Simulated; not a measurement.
## Run, CuPbSeO

input.yaml

```yaml
crystal:
  lattice:
    - [4.35507, -0.015051, 0.005025]
    - [-0.015051, 4.281669, -0.012501]
    - [0.011367, -0.028277, 9.67431]
  atoms:
    - { symbol: Cu, position: [0.749872, 0.262189, 0.491661] }
    - { symbol: Cu, position: [0.259058, 0.75364, 0.512132] }
    - { symbol: Se, position: [0.245753, 0.271386, 0.345036] }
    - { symbol: Se, position: [0.743837, 0.771484, 0.650329] }
    - { symbol: Pb, position: [0.262822, 0.763236, 0.001392] }
    - { symbol: Pb, position: [0.75939, 0.222961, 0.000551] }
    - { symbol: O, position: [0.265224, 0.273325, 0.927618] }
    - { symbol: O, position: [0.728915, 0.756948, 0.065269] }
kpoints:
  mp_grid: { grid: [4, 4, 2], shift: [0.0, 0.5, 0.5] }
magnetization:
  spin_polarized: true
scf:
  occupations: { method: fermi_dirac }
  lower_state_search: "off"
  max_iter: 200
hamiltonian:
  pseudopotentials: { kind: paw }
  xc: r2scan
  hubbard:
    projectors: all-electron-ortho-atomic
    sites: [{ species: Cu, l: d, u_eff: 6.67 }]
basis:
  ecutwfc: 500
  fft_grid_basis: typed
output:
  forces: true
  stress: true
  eigenvalues: true
  bader: true
  populations: true
  elf: true
  write_potential: true
  volumetric_format: npy
  dos:
    e_range: [-12, 8]
    de: 0.05
    projected: { site_lists: { Cu: [Cu], O: [O], Pb: [Pb], Se: [Se] } }
checkpoint:
  read: saved_state
```

The saved state is an earlier solution for the same cell, perhaps on another mesh. The state carries no moments; the state need not be the lowest.

Output (shortened):

```
Cu: projections on atomic orbitals take those of the free atom [Ne] 3s2 3p6 3d10 4s1, of charge +0.00 (hamiltonian.pseudopotentials.projection_atoms); the dataset's partial waves leave at most 2.0e-6 of an orbital's norm unspanned inside its sphere
Se: projections on atomic orbitals take those of the free atom [Ar] 3d10 4s2 4p4, of charge +0.00 (hamiltonian.pseudopotentials.projection_atoms); the dataset's partial waves leave at most 2.3e-6 of an orbital's norm unspanned inside its sphere
Pb: projections on atomic orbitals take those of the free atom [Xe 4f14] 5d10 6s2 6p2, of charge +0.00 (hamiltonian.pseudopotentials.projection_atoms); the dataset's partial waves leave at most 2.1e-5 of an orbital's norm unspanned inside its sphere
O: projections on atomic orbitals take those of the free atom [He] 2s2 2p4, of charge +0.00 (hamiltonian.pseudopotentials.projection_atoms); the dataset's partial waves leave at most 1.9e-8 of an orbital's norm unspanned inside its sphere
Pseudopotentials: kind: paw
Pseudopotential: Cu, paw, valence charge 19, recommended cutoff 500 eV (meta_gga), Cu.paw
Pseudopotential: Se, paw, valence charge 16, recommended cutoff 500 eV (meta_gga), Se.paw
Pseudopotential: Pb, paw, valence charge 14, recommended cutoff 500 eV (meta_gga), Pb.paw
Pseudopotential: O, paw, valence charge 6, recommended cutoff 500 eV (meta_gga), O.paw
Functional definition: r2SCAN
  exchange = r2scan_x(k0 = k0, k1 = k1, a1 = a1)
  correlation = r2scan_c
Crystal: 8 atoms, lattice volume = 180.393 Å³
Basis set: ecut = 500 eV, 4569 PW (Γ), exchange–correlation on 128×128×288 points (64 copies of the dense FFT grid, shifted against one another)
Bands: 66, of which v1, the nominal top of the filled ones, is band 55 counted from 1 (54 counted from 0)
Symmetry: 1 space group operations
Space group: P1 (ITA 1), of the structure as read, at distance tolerance 5.7e-5 Å
k-points: 16 of 32 (time reversal used)
Initial density: read from a saved state, or passed on in memory by an earlier SCF of this step, an earlier step, the calling program or the single point that the run made first
Functional: x = r2scan, c = r2scan; τ floored in thin density (d = 2e-4 eV/Å³)
Magnetization: 0.0000 μB (55.0000 up, 55.0000 down)
Absolute magnetization: 0.0000 μB (∫|ρ↑−ρ↓|)
Spin contamination: 0.0000 ħ² per cell (⟨S²⟩ above its minimum at these occupations)
Per-site moments (μB) at R_I (Å): [(0.0, 1.0648), (0.0, 1.0321), (0.0, 1.0648), (0.0, 1.0321), (0.0, 0.8760), (0.0, 0.8654), (0.0, 0.9124), (0.0, 0.8654)]
Free energy (F): -49192.0760 eV
Harris-Foulkes:  -49192.0760 eV  (|F-HF|=1.06e-9)
Internal energy: -49191.9092 eV  (E = F + TS)
E sigma→0 (E₀):  -49191.9926 eV
Entropy (-TS):   -0.1669 eV (-20.860 meV/atom)
Fermi energy:    6.7334 eV
--- Per-component energies (eV) ---
  E_band       = -2137.3476
  E_kinetic    = 1768.6284
  E_local      = -21731.4749  (includes V_loc(G=0)·N_el)
  E_nonlocal   = 434.8124
  E_hartree    = 9864.7032
  E_xc         = -921.0347
  E_vxc        = -952.0800  (∫ρ·V_xc dr)
  E_hubbard    = 0.8998  (on-site DFT+U / exact-exchange correction)
  E_vhub       = -63.9833  (the Hubbard potential's part of the band-sum identity)
  E_paw        = -28424.0292  (= ΣΔE_a)
  E_vpaw       = -1384.7465  (= ΣTr[D̂ρ^β])
  E_aug_tail   = 0.0019  (compensation charges beyond the density's cutoff)
  E_vtau       = 62.0971  (kinetic-family band-sum trace: ∫τ·v_τ [+ j·A + Jᵃ·Aᵃ] dr)
  E_ewald      = -10182.1514
  E_core_change = -2.2646  (= ΣΔE_core)
  E_smearing   = -0.1669  (= −TS)
--- Forces (eV/Å), atoms counted from 1 ---
  atom   1  Cu    -0.0258     0.0211     0.0493
  atom   2  Cu    -0.0904     0.0185    -0.2053
  atom   3  Se     0.0003    -0.0343     0.7849
  atom   4  Se     0.0896     0.0347    -0.6706
  atom   5  Pb    -1.3829    -1.0852     0.0812
  atom   6  Pb     0.5755     2.5460    -0.6479
  atom   7  O      0.0400    -0.0938    -0.7686
  atom   8  O      0.7936    -1.4071     1.3769
--- Stress (GPa, compression-positive) ---
        9.1661       0.6014       0.4250
        0.6014      10.0392      -0.9225
        0.4250      -0.9225      -4.7782
  P = ⅓ Tr σ = 4.8090 GPa (48.090 kbar)
--- Löwdin populations: 8 sites ---
  site symbol       q [e]    m [muB]
     0     Cu     18.4491     0.0000
     1     Cu     18.4491     0.0000
     2     Se     16.5969     0.0000
     3     Se     16.5910     0.0000
     4     Pb     12.9459     0.0000
     5     Pb     12.9429     0.0000
     6      O      6.7807     0.0000
     7      O      6.7810     0.0000
  spilling = 0.0042 (of n_electrons = 110.0000)
--- Bader charges: 8 sites ---
  site symbol  charge [e]  shift [e]    m [muB]
     0     Cu      0.4211     0.0030     0.0000
     1     Cu      0.4199     0.0026     0.0000
     2     Se     -0.6421     0.0027     0.0000
     3     Se     -0.6270     0.0029     0.0000
     4     Pb      1.3536     0.0007     0.0000
     5     Pb      1.3639     0.0006     0.0000
     6      O     -1.1436     0.0001     0.0000
     7      O     -1.1458     0.0013     0.0000
```

Origin: a cell with some sites substituted, so it need not be a known compound. Caveats: the input typed no starting moments; the k mesh is coarse if the cell is a metal; atoms or cell far from equilibrium.

Timing: the run behind this (8 atoms in its input) took 2.5 min on one thread (processor not recorded). The program was a development build.
